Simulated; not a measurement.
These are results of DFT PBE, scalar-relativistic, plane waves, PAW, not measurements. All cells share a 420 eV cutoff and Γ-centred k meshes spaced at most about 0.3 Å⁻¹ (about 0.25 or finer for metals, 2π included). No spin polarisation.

All energies are static (0 K, no zero-point motion).

Task: Order these relaxed structures of Lu2SiNF2 by energy, lowest first, with the energy over the lowest of them.
1.

```xyz
6
Lattice="3.3826 0.0000 0.0000 0.0000 3.3826 0.0000 0.0000 0.0000 7.8486" Properties=species:S:1:pos:R:3 pbc="T T T"
Lu    0.0000    0.0000    6.0951
Lu    1.6913    1.6913    3.1848
Si    0.0000    0.0000    1.5690
N     1.6913    1.6913    5.2292
F     1.6913    0.0000    7.6526
F     0.0000    1.6913    7.6526
```

2.

```xyz
6
Lattice="3.2617 0.0000 0.0000 0.0000 3.2617 0.0000 0.0000 0.0000 7.7127" Properties=species:S:1:pos:R:3 pbc="T T T"
Lu    1.6308    0.0000    2.1125
Lu    0.0000    1.6308    5.6002
Si    0.0000    0.0000    0.0000
N     1.6308    1.6308    0.0000
F     1.6308    0.0000    4.5486
F     0.0000    1.6308    3.1640
```

3.

```xyz
6
Lattice="4.2720 0.0000 0.0000 0.0000 4.2720 0.0000 0.0000 0.0000 7.4054" Properties=species:S:1:pos:R:3 pbc="T T T"
Lu    2.1360    0.0000    0.4789
Lu    0.0000    2.1360    0.4789
Si    0.0000    0.0000    5.3709
N     2.1360    2.1360    1.1192
F     2.1360    2.1360    5.9002
F     0.0000    0.0000    1.4627
```

Result: 2 (0 meV/atom), 1 (63 meV/atom), 3 (435 meV/atom). Forms: cell 2 P-4m2; cell 1 P4mm; cell 3 P4mm. Counting F or N atoms around Lu and Si (for each partner element, those within 1.25 times its shortest distance or 1.15 times the sum of covalent radii, where it is the nearest in units of that sum or under 1.3; a plus sign parts groups by distance over the sum of covalent radii; the shortest distance is added where it exceeds 1.18 times the sum of covalent radii; a slash parts the counts of unlike sites): cell 2 has Lu 7, Si 4 from 2.3 Å; cell 1 has Lu 1/8, Si 4 from 2.4 Å; cell 3 has Lu 4+2, Si 4+1 from 3.1 Å. All come from invented guesses. The lowest form computed isn't among them: it has space group P4/nmm (No. 129), 14.1 Å³/atom and lies 63 meV/atom below the best shown.

Weakly bound directions are ill-defined at this level, which has no dispersion term (P4mm at 22.5 Å³/atom), and this can change margins and order among such cells. In P-4m2, P4mm at 15.0 Å³/atom, P4mm at 22.5 Å³/atom an odd number of electrons in the primitive cell allows no gap without spin; a larger cell or a magnetic state could open one. Cells relaxed within their symmetry can be saddle points. Some types were kept out of the candidates beforehand, so the set may lack a known form.
